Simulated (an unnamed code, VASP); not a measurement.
# CuC3 (Cu(111)/C(111) interface): VASP beside the unnamed code

Aim: how closely do two programs agree when they are given the same cell, functional and k mesh? The cell is taken from a series of runs on this material, whose earlier steps may have relaxed, scaled, displaced or heated it; both programs get it as it stands.

Program: the unnamed code. Level of theory: plane waves, with VASP 6.6.1 beside it; PBEsol. Results are calculated unless marked as measured.

**1. Set-up**

The cell holds 72 atoms: 18 Cu and 54 C. Cell: a = 6.718 Å, b = 7.618 Å, c = 10.557 Å, α = 90.0°, β = 90.0°, γ = 100.9°. Fcc Cu(111), 2 repeat layers, 9 surface cells, strained -0.66 and -0.66 %; diamond-structure C(111), 3 layers, 9 cells, +0.67 and +0.67 %; outer planes 2.18 A apart and 1.67 A at the second interface of the periodic stack; (so at first; earlier steps may have moved the atoms), displaced by a Gaussian of 0.02 A. The structure's axis is c.

**2. VASP: single point, PBEsol, pair 1**

With cell and atoms fixed, the geometry can't cause a difference; cores, projectors, grids and the points listed under the comparison can.

Lines of VASP's logs that name or quote its potential files are left out.

File INCAR:

```
SYSTEM = CuC3
PREC = Accurate
ENCUT = 600
EDIFF = 1E-06
NELM = 120
ISMEAR = -1
SIGMA = 0.025
LREAL = Auto
ALGO = Normal
GGA = PS
NBANDS = 264
LASPH = .TRUE.
LORBIT = 11
LWAVE = .FALSE.
LCHARG = .FALSE.
ISIF = 2
GGA_COMPAT = .FALSE.
KPAR = 4
```

File POSCAR:

```
CuC3
1.0
    6.7181000000      0.0000000000      0.0000000000
   -1.4396100000      7.4804300000      0.0000000000
    0.0000000000      0.0000000000     10.5568300000
Cu C
18 54
Direct
    0.6743200000      0.7799900000      0.9999300000
    0.4453100000      0.4097100000      0.1969500000
    0.6581900000      0.4447400000      0.0010300000
    0.4436500000      0.0735300000      0.2014900000
    0.6710600000      0.1118100000      0.9971000000
    0.4446400000      0.7420700000      0.2019000000
    0.3357400000      0.8885000000      0.9977000000
    0.1156100000      0.5176600000      0.1956400000
    0.3332400000      0.5585800000      0.0013800000
    0.1051200000      0.1832900000      0.2022900000
    0.3388500000      0.2255500000      0.9973000000
    0.1073600000      0.8539600000      0.2029600000
    0.0028300000      0.6623200000      0.9985200000
    0.7789700000      0.2934000000      0.2030600000
    0.9978400000      0.3319300000      0.9992100000
    0.7803300000      0.9632900000      0.2008100000
    0.0007400000      0.9984300000      0.9967300000
    0.7790700000      0.6288500000      0.1974500000
    0.6676500000      0.4355000000      0.4570200000
    0.7918900000      0.6225900000      0.4062500000
    0.5677600000      0.5902800000      0.6507200000
    0.6732700000      0.4394700000      0.6012800000
    0.7897700000      0.6304400000      0.8426300000
    0.5648000000      0.5909800000      0.7932200000
    0.6746800000      0.7730300000      0.4530800000
    0.7876800000      0.9599400000      0.4039600000
    0.5660900000      0.9224600000      0.6502800000
    0.6719500000      0.7693500000      0.6021900000
    0.7892800000      0.9566000000      0.8406400000
    0.5627600000      0.9213100000      0.7951900000
    0.3415200000      0.5543500000      0.4514200000
    0.4547300000      0.7365000000      0.4042200000
    0.2323100000      0.7009000000      0.6505800000
    0.3451400000      0.5461500000      0.6021700000
    0.4500800000      0.7422600000      0.8427200000
    0.2308900000      0.7012100000      0.7938800000
    0.0058500000      0.3298200000      0.4531600000
    0.1205600000      0.5158200000      0.4041400000
    0.8938100000      0.4756100000      0.6490200000
    0.0068800000      0.3263400000      0.6007700000
    0.1188800000      0.5158600000      0.8413200000
    0.8964100000      0.4785300000      0.7917000000
    0.6758000000      0.1099000000      0.4537000000
    0.7902500000      0.2907600000      0.4076500000
    0.5596500000      0.2555000000      0.6473000000
    0.6749400000      0.1108100000      0.6016100000
    0.7862300000      0.2937000000      0.8452200000
    0.5652500000      0.2612500000      0.7906700000
    0.3487900000      0.8855400000      0.4531700000
    0.4544800000      0.0695800000      0.4064300000
    0.2360900000      0.0320300000      0.6481600000
    0.3387700000      0.8853100000      0.5987000000
    0.4534000000      0.0663100000      0.8404200000
    0.2332600000      0.0293200000      0.7913600000
    0.0070700000      0.6622700000      0.4544500000
    0.1172400000      0.8439900000      0.4029800000
    0.8989000000      0.8099900000      0.6477800000
    0.0108500000      0.6639800000      0.5982700000
    0.1224900000      0.8512900000      0.8379400000
    0.8984000000      0.8106000000      0.7969000000
    0.3449400000      0.2170600000      0.4548300000
    0.4575400000      0.4020900000      0.4058100000
    0.2275600000      0.3695100000      0.6449200000
    0.3405200000      0.2165700000      0.5981900000
    0.4541400000      0.4017900000      0.8377600000
    0.2325900000      0.3657900000      0.7882800000
    0.0104600000      0.9964800000      0.4542400000
    0.1199200000      0.1819000000      0.4052500000
    0.9024900000      0.1451100000      0.6485400000
    0.0144400000      0.9966400000      0.5973000000
    0.1220300000      0.1811300000      0.8446100000
    0.8976000000      0.1388100000      0.7906400000
```

File KPOINTS:

```
Automatic mesh
0
Gamma
2 2 1
0 0 0
```

Potentials, in the order of the species: Cu and C (PBE family, release 64).

The run is started by

```console
$ mpirun -np 8 vasp_std
```

Numbers of over 12 decimals in the logs are rounded to 6 here.

What it wrote:

```text
[banner, memory and clock lines left out]
running    8 mpi-ranks, on    1 nodes
[...]
|                                                                             |
|           W    W    AA    RRRRR   N    N  II  N    N   GGGG   !!!           |
|           W    W   A  A   R    R  NN   N  II  NN   N  G    G  !!!           |
|           W    W  A    A  R    R  N N  N  II  N N  N  G       !!!           |
|           W WW W  AAAAAA  RRRRR   N  N N  II  N  N N  G  GGG   !            |
|           WW  WW  A    A  R   R   N   NN  II  N   NN  G    G                |
|           W    W  A    A  R    R  N    N  II  N    N   GGGG   !!!           |
|                                                                             |
|     For optimal performance we recommend to set                             |
|       NCORE = 2 up to number-of-cores-per-socket                            |
|     NCORE specifies how many cores store one orbital (NPAR=cpu/NCORE).      |
|     This setting can greatly improve the performance of VASP for DFT.       |
[...]
|                                                                             |
|     You enforced a specific xc type in the INCAR file but a different       |
|     [... a line on the potential file left out ...]
|     I HOPE YOU KNOW WHAT YOU ARE DOING!                                     |
|                                                                             |

 LDA part: xc-table for (Slater+PW92), standard interpolation
 POSCAR, INCAR and KPOINTS ok, starting setup
[...]
entering main loop
       N       E                     dE             d eps       ncg     rms          rms(c)
DAV:   1     0.612767502173E+04    0.61277E+04   -0.17485E+05  2112   0.246E+03
DAV:   2     0.124566334556E+04   -0.48820E+04   -0.44996E+04  2112   0.685E+02
DAV:   3    -0.276933317685E+03   -0.15226E+04   -0.13630E+04  2112   0.322E+02
DAV:   4    -0.599810924412E+03   -0.32288E+03   -0.28883E+03  3248   0.150E+02
[...]
DAV:  21    -0.569600924197E+03   -0.71971E-06   -0.36040E-05  2424   0.699E-02    0.109E-02
DAV:  22    -0.569600922479E+03    0.17184E-05   -0.10801E-05  2560   0.386E-02    0.275E-03
DAV:  23    -0.569600922601E+03   -0.12170E-06   -0.37833E-06  1824   0.149E-02
   1 F= -.56960092E+03 E0= -.56958912E+03  d E =-.236117E-01
```

Parts of OUTCAR (step 2):

```text
 POSITION                                       TOTAL-FORCE (eV/Angst)
 -----------------------------------------------------------------------------------
      3.40727      5.83466     10.55609        -0.211280     -0.129553      1.330072
      2.40181      3.06481      2.07917         0.054959     -0.207447      0.973202
      3.78153      3.32685      0.01087         0.363846      0.049192      1.059488
      2.87463      0.55004      2.12710        -0.006320      0.085036      0.550613
      4.34729      0.83639     10.52622        -0.170776      0.038357      1.392269
      1.91884      5.55100      2.13142         0.035303      0.059123      0.541793
      0.97644      6.64636     10.53255        -0.064231      0.105077      1.468922
      0.03145      3.87232      2.06534        -0.191039      0.039673      1.011861
      1.43460      4.17842      0.01457         0.039578     -0.054415      0.940373
      0.44234      1.37109      2.13554         0.331970      0.158675      0.575604
      1.95172      1.68721     10.52833        -0.279975     -0.169827      1.257535
     -0.50811      6.38799      2.14261         0.185800     -0.171095      0.457967
     -0.93447      4.95444     10.54121        -0.114386      0.063035      1.316408
      4.81082      2.19476      2.14367        -0.158955      0.197909      0.564690
[...]
-----------------------------------------------------------------------------------
    total drift:                               -0.005202      0.011651      0.006971

  FREE ENERGIE OF THE ION-ELECTRON SYSTEM (eV)
  ---------------------------------------------------
  free  energy   TOTEN  =      -569.6009226007 eV

  energy  without entropy=     -569.5773108686  energy(sigma->0) =     -569.58911673
```

The run ends at a pressure of -5.23 GPa, with forces up to 4.4 eV/Å.

**3. The unnamed code: single point, PBEsol, pair 1**

The unnamed code runs on its default PAW (the set named soft_2) files.

The same cell, functional, mesh and smearing now go to the unnamed code, which takes its cutoff from its data sets.

File input.yaml:

```yaml
crystal:
  lattice:
    - [6.7181, 0.0, 0.0]
    - [-1.43961, 7.48043, 0.0]
    - [0.0, 0.0, 10.55683]
  atoms:
    - { symbol: Cu, position: [0.67432, 0.77999, 0.99993] }
    - { symbol: Cu, position: [0.44531, 0.40971, 0.19695] }
    - { symbol: Cu, position: [0.65819, 0.44474, 0.00103] }
    - { symbol: Cu, position: [0.44365, 0.07353, 0.20149] }
    - { symbol: Cu, position: [0.67106, 0.11181, 0.9971] }
    - { symbol: Cu, position: [0.44464, 0.74207, 0.2019] }
    - { symbol: Cu, position: [0.33574, 0.8885, 0.9977] }
    - { symbol: Cu, position: [0.11561, 0.51766, 0.19564] }
    - { symbol: Cu, position: [0.33324, 0.55858, 0.00138] }
    - { symbol: Cu, position: [0.10512, 0.18329, 0.20229] }
    - { symbol: Cu, position: [0.33885, 0.22555, 0.9973] }
    - { symbol: Cu, position: [0.10736, 0.85396, 0.20296] }
    - { symbol: Cu, position: [0.00283, 0.66232, 0.99852] }
    - { symbol: Cu, position: [0.77897, 0.2934, 0.20306] }
    - { symbol: Cu, position: [0.99784, 0.33193, 0.99921] }
    - { symbol: Cu, position: [0.78033, 0.96329, 0.20081] }
    - { symbol: Cu, position: [0.00074, 0.99843, 0.99673] }
    - { symbol: Cu, position: [0.77907, 0.62885, 0.19745] }
    - { symbol: C, position: [0.66765, 0.4355, 0.45702] }
    - { symbol: C, position: [0.79189, 0.62259, 0.40625] }
    - { symbol: C, position: [0.56776, 0.59028, 0.65072] }
    - { symbol: C, position: [0.67327, 0.43947, 0.60128] }
    - { symbol: C, position: [0.78977, 0.63044, 0.84263] }
    - { symbol: C, position: [0.5648, 0.59098, 0.79322] }
    - { symbol: C, position: [0.67468, 0.77303, 0.45308] }
    - { symbol: C, position: [0.78768, 0.95994, 0.40396] }
    - { symbol: C, position: [0.56609, 0.92246, 0.65028] }
    - { symbol: C, position: [0.67195, 0.76935, 0.60219] }
    - { symbol: C, position: [0.78928, 0.9566, 0.84064] }
    - { symbol: C, position: [0.56276, 0.92131, 0.79519] }
    - { symbol: C, position: [0.34152, 0.55435, 0.45142] }
    - { symbol: C, position: [0.45473, 0.7365, 0.40422] }
    - { symbol: C, position: [0.23231, 0.7009, 0.65058] }
    - { symbol: C, position: [0.34514, 0.54615, 0.60217] }
    - { symbol: C, position: [0.45008, 0.74226, 0.84272] }
    - { symbol: C, position: [0.23089, 0.70121, 0.79388] }
    - { symbol: C, position: [0.00585, 0.32982, 0.45316] }
    - { symbol: C, position: [0.12056, 0.51582, 0.40414] }
    - { symbol: C, position: [0.89381, 0.47561, 0.64902] }
    - { symbol: C, position: [0.00688, 0.32634, 0.60077] }
    - { symbol: C, position: [0.11888, 0.51586, 0.84132] }
    - { symbol: C, position: [0.89641, 0.47853, 0.7917] }
    - { symbol: C, position: [0.6758, 0.1099, 0.4537] }
    - { symbol: C, position: [0.79025, 0.29076, 0.40765] }
    - { symbol: C, position: [0.55965, 0.2555, 0.6473] }
    - { symbol: C, position: [0.67494, 0.11081, 0.60161] }
    - { symbol: C, position: [0.78623, 0.2937, 0.84522] }
    - { symbol: C, position: [0.56525, 0.26125, 0.79067] }
    - { symbol: C, position: [0.34879, 0.88554, 0.45317] }
    - { symbol: C, position: [0.45448, 0.06958, 0.40643] }
    - { symbol: C, position: [0.23609, 0.03203, 0.64816] }
    - { symbol: C, position: [0.33877, 0.88531, 0.5987] }
    - { symbol: C, position: [0.4534, 0.06631, 0.84042] }
    - { symbol: C, position: [0.23326, 0.02932, 0.79136] }
    - { symbol: C, position: [0.00707, 0.66227, 0.45445] }
    - { symbol: C, position: [0.11724, 0.84399, 0.40298] }
    - { symbol: C, position: [0.8989, 0.80999, 0.64778] }
    - { symbol: C, position: [0.01085, 0.66398, 0.59827] }
    - { symbol: C, position: [0.12249, 0.85129, 0.83794] }
    - { symbol: C, position: [0.8984, 0.8106, 0.7969] }
    - { symbol: C, position: [0.34494, 0.21706, 0.45483] }
    - { symbol: C, position: [0.45754, 0.40209, 0.40581] }
    - { symbol: C, position: [0.22756, 0.36951, 0.64492] }
    - { symbol: C, position: [0.34052, 0.21657, 0.59819] }
    - { symbol: C, position: [0.45414, 0.40179, 0.83776] }
    - { symbol: C, position: [0.23259, 0.36579, 0.78828] }
    - { symbol: C, position: [0.01046, 0.99648, 0.45424] }
    - { symbol: C, position: [0.11992, 0.1819, 0.40525] }
    - { symbol: C, position: [0.90249, 0.14511, 0.64854] }
    - { symbol: C, position: [0.01444, 0.99664, 0.5973] }
    - { symbol: C, position: [0.12203, 0.18113, 0.84461] }
    - { symbol: C, position: [0.8976, 0.13881, 0.79064] }
kpoints:
  mp_grid: { grid: [2, 2, 1] }
hamiltonian:
  xc: pbesol
scf:
  occupations: { method: fermi_dirac, width: 0.025 }
output:
  forces: true
  stress: true
  populations: true
  dos:
    method: { smearing: { sigma: 0.15 } }
    de: 0.1
    projected:
      site_lists:
        C: [18, 19, 20, 21, 22, 23, 24, 25, 26, 27, 28, 29, 30, 31, 32, 33, 34, 35, 36, 37, 38, 39, 40, 41, 42, 43, 44, 45, 46, 47, 48, 49, 50, 51, 52, 53, 54, 55, 56, 57, 58, 59, 60, 61, 62, 63, 64, 65, 66, 67, 68, 69, 70, 71]
        Cu: [0, 1, 2, 3, 4, 5, 6, 7, 8, 9, 10, 11, 12, 13, 14, 15, 16, 17]
  eigenvalues: true
```

The run is started by

```console
$ dft run input.yaml --threads 4 --pin off --max-ram 8192MiB --backend cpu --events-out ev --progress --plain --runs-dir out
```

What it wrote:

```text
Engine: dft, aarch64-unknown-linux-gnu
Pseudopotentials: kind: paw
Pseudopotential: Cu, paw, valence charge 19, recommended cutoff 420 eV (normal), Cu.paw
Pseudopotential: C, paw, valence charge 4, recommended cutoff 420 eV (normal), C.paw
Functional definition: PBEsol
  exchange = pbesol_x
  correlation = pbesol_c
Crystal: 72 atoms, lattice volume = 530.526 Å³
Basis set: ecut = 420 eV, 10357 PW (Γ), exchange–correlation on 90×108×144 points (8 copies of the dense FFT grid, shifted against one another)
Bands: 351, of which v1, the nominal top of the filled ones, is band 279 counted from 1 (278 counted from 0)
Symmetry: 1 space group operations
Space group: P1 (ITA 1), of the structure as read, at distance tolerance 8.1e-5 Å
k-points: 4
Non-local potential: Cu, projectors of the file, l = 0: 3, l = 1: 2, l = 2: 3, l = 3: 1
Non-local potential: C, projectors of the file, l = 0: 2, l = 1: 2, l = 2: 1
PAW form: soft (Blöchl's): semilocal exchange-correlation on the pseudo side does not see the compensation charge
PAW frozen core: Cu, regenerated for the run's functional, and the local potential with it (the file was generated under x = pbe(κ = 0.804, μ = 0.219515), c = pbe(β = 0.066725))
PAW frozen core: C, regenerated for the run's functional, and the local potential with it (the file was generated under x = pbe(κ = 0.804, μ = 0.219515), c = pbe(β = 0.066725))
PAW one-centre angular grid: Cu, 590 points (default); XC on 64 Gauss nodes
PAW one-centre angular grid: C, 110 points (default); XC on 64 Gauss nodes
Initial density: superposition of atomic densities (neutral atoms: chi_scale 0, normalization atom), corrected by the library's trained network
Initial wavefunctions: pseudopotential atomic-orbital guess
Functional: x = pbesol(κ = 0.804, μ = 0.123457), c = pbesol(β = 0.046)
SCF iter   1: F=—  HF=-131890.631748 eV  |F-HF|=—  |Δ(HF+E_count)|=         —  Δρ=2.54e-2  dr2=5.91e0  ethr=1.77e-3  ⟨swp⟩=6.0  Hψ=5419  notcnv=0  defer=100
preconditioner: auto → Kerker (q_TF=auto, 2.751 Å⁻¹)  [metal: Δε(μ)=0.139 eV  Ē_g=12.235 eV  σ=0.025 eV  W_gap=0.50  n_scr=178 (ndim 8)  ℏωp=32.8 eV  f_vac=0.000  D(μ)=12.97/eV (n_scr^D=84)]
SCF iter   2: F=—  HF=-131890.233207 eV  |F-HF|=—  |Δ(HF+E_count)|=   3.99e-1  Δρ=7.39e-3  dr2=2.09e0  ethr=1.06e-3  ⟨swp⟩=2.0  Hψ=1653  notcnv=0  defer=238
SCF iter   3: F=—  HF=-131890.118704 eV  |F-HF|=—  |Δ(HF+E_count)|=   1.15e-1  Δρ=5.17e-3  dr2=1.25e0  ethr=3.75e-4  ⟨swp⟩=2.0  Hψ=1199  notcnv=0  defer=242
SCF iter   4: F=—  HF=-131890.010081 eV  |F-HF|=—  |Δ(HF+E_count)|=   1.09e-1  Δρ=2.07e-3  dr2=2.36e-1  ethr=2.25e-4  ⟨swp⟩=2.0  Hψ=1215  notcnv=0  defer=242
SCF iter   5: F=—  HF=-131889.989414 eV  |F-HF|=—  |Δ(HF+E_count)|=   2.07e-2  Δρ=1.69e-3  dr2=2.25e-2  ethr=4.22e-5  ⟨swp⟩=2.0  Hψ=1650  notcnv=0  defer=244
SCF iter   6: F=—  HF=-131889.985778 eV  |F-HF|=—  |Δ(HF+E_count)|=   3.64e-3  Δρ=7.89e-4  dr2=7.49e-3  ethr=4.03e-6  ⟨swp⟩=2.0  Hψ=1779  notcnv=0  defer=244
SCF iter   7: F=—  HF=-131889.985039 eV  |F-HF|=—  |Δ(HF+E_count)|=   7.39e-4  Δρ=6.33e-4  dr2=3.10e-3  ethr=1.34e-6  ⟨swp⟩=2.0  Hψ=1658  notcnv=0  defer=244
SCF iter   8: F=—  HF=-131889.984444 eV  |F-HF|=—  |Δ(HF+E_count)|=   5.95e-4  Δρ=1.19e-4  dr2=2.90e-4  ethr=5.56e-7  ⟨swp⟩=2.0  Hψ=1703  notcnv=0  defer=244
SCF iter   9: F=—  HF=-131889.984385 eV  |F-HF|=—  |Δ(HF+E_count)|=   5.91e-5  Δρ=5.89e-5  dr2=4.85e-5  ethr=5.20e-8  ⟨swp⟩=2.0  Hψ=1854  notcnv=0  defer=244
SCF iter  10: F=—  HF=-131889.984643 eV  |F-HF|=—  |Δ(HF+E_count)|=   2.58e-4  Δρ=4.30e-5  dr2=1.58e-5  ethr=8.70e-9  ⟨swp⟩=2.0  Hψ=1857  notcnv=0  defer=244
SCF iter  11: F=—  HF=-131889.984642 eV  |F-HF|=—  |Δ(HF+E_count)|=   1.45e-6  Δρ=2.58e-5  dr2=6.27e-6  ethr=2.84e-9  ⟨swp⟩=2.0  Hψ=2055  notcnv=0  defer=244
SCF iter  12: F=—  HF=-131889.984641 eV  |F-HF|=—  |Δ(HF+E_count)|=   6.68e-7  Δρ=6.73e-6  dr2=1.71e-6  ethr=1.12e-9  ⟨swp⟩=2.0  Hψ=1599  notcnv=0  defer=244
SCF iter  13: F=—  HF=-131889.984641 eV  |F-HF|=—  |Δ(HF+E_count)|=   1.31e-7  Δρ=4.15e-6  dr2=4.89e-7  ethr=3.07e-10  ⟨swp⟩=2.0  Hψ=1299  notcnv=0  defer=244
SCF iter  14: F=-131889.984641 eV  HF=-131889.984641 eV  |F-HF|=6.69e-8  |Δ(HF+E_count)|=   5.03e-8  Δρ=1.92e-6  dr2=6.95e-8  ethr=1.79e-11  ⟨swp⟩=12.2  Hψ=7361  notcnv=0
SCF 1 converged in 14 iterations: F = -131889.984641 eV  dr2 = 6.95e-8
  greatest PAW one-centre occupation: 1.000 electrons in one spin orbital (limit 2), on the Cu atom at site 0 (counted from 0), in its partial waves of l = 0
SCF converged after 14 iterations
Free energy (F): -131889.984641 eV
Harris-Foulkes:  -131889.984641 eV  (|F-HF|=6.69e-8)
Internal energy: -131889.961569 eV  (E = F + TS)
E sigma→0 (E₀):  -131889.973105 eV
Entropy (-TS):   -0.023072 eV (-0.320 meV/atom)
Fermi energy:    14.471839 eV
--- Per-component energies (eV) ---
  E_band       = -6133.084146
  E_kinetic    = 10303.020835
[...]
k-point 2: bands = [... 275 lower, 13.8046, 14.1806, 14.4677, 14.4738, 14.5804, 14.6224, 14.6350, 14.7124, ... 68 higher]
  k-point 3: bands = [... 275 lower, 14.1625, 14.2455, 14.2879, 14.3228, 14.6231, 14.6473, 14.7769, 14.8047, ... 68 higher]
--- Löwdin populations: 72 sites ---
  site symbol       q [e]
     0     Cu     18.5367
     1     Cu     18.7154
     2     Cu     18.5415
     3     Cu     18.7072
     4     Cu     18.5240
     5     Cu     18.6980
     6     Cu     18.5271
     7     Cu     18.7122
     8     Cu     18.5466
     9     Cu     18.7019
    10     Cu     18.5224
    11     Cu     18.6921
    12     Cu     18.5375
    13     Cu     18.7036
    14     Cu     18.5219
    15     Cu     18.6986
    16     Cu     18.5256
    17     Cu     18.7141
    18      C      3.9898
    19      C      4.1606
    20      C      3.9798
    21      C      3.9689
    22      C      4.3317
    23      C      3.9857
[...]
64      C      4.3105
    65      C      3.9778
    66      C      3.9906
    67      C      4.1719
    68      C      3.9830
    69      C      3.9715
    70      C      4.3699
    71      C      3.9802
  spilling = 0.005496 (of n_electrons = 558.000000)
```

It took 38 s on 4 threads of Arm Neoverse V2, shared host; peak memory 3.4 GiB.

[end of part 1 of 2]

[Lines on the potential files, build, host, timing and source positions are cut from VASP's logs without a mark.]

[Logs are printed without paths, hosts, clocks, repeated set-up lines and the standing remarks that a program may print on its own settings, such as how far it seeks lower states.]

[Hosts, paths, dates, database ids (printed as entryN), source tags and the programs' standing remarks are cut or masked in the printed files.]

[VASP runs that did not converge can be left out without a line of their own.]
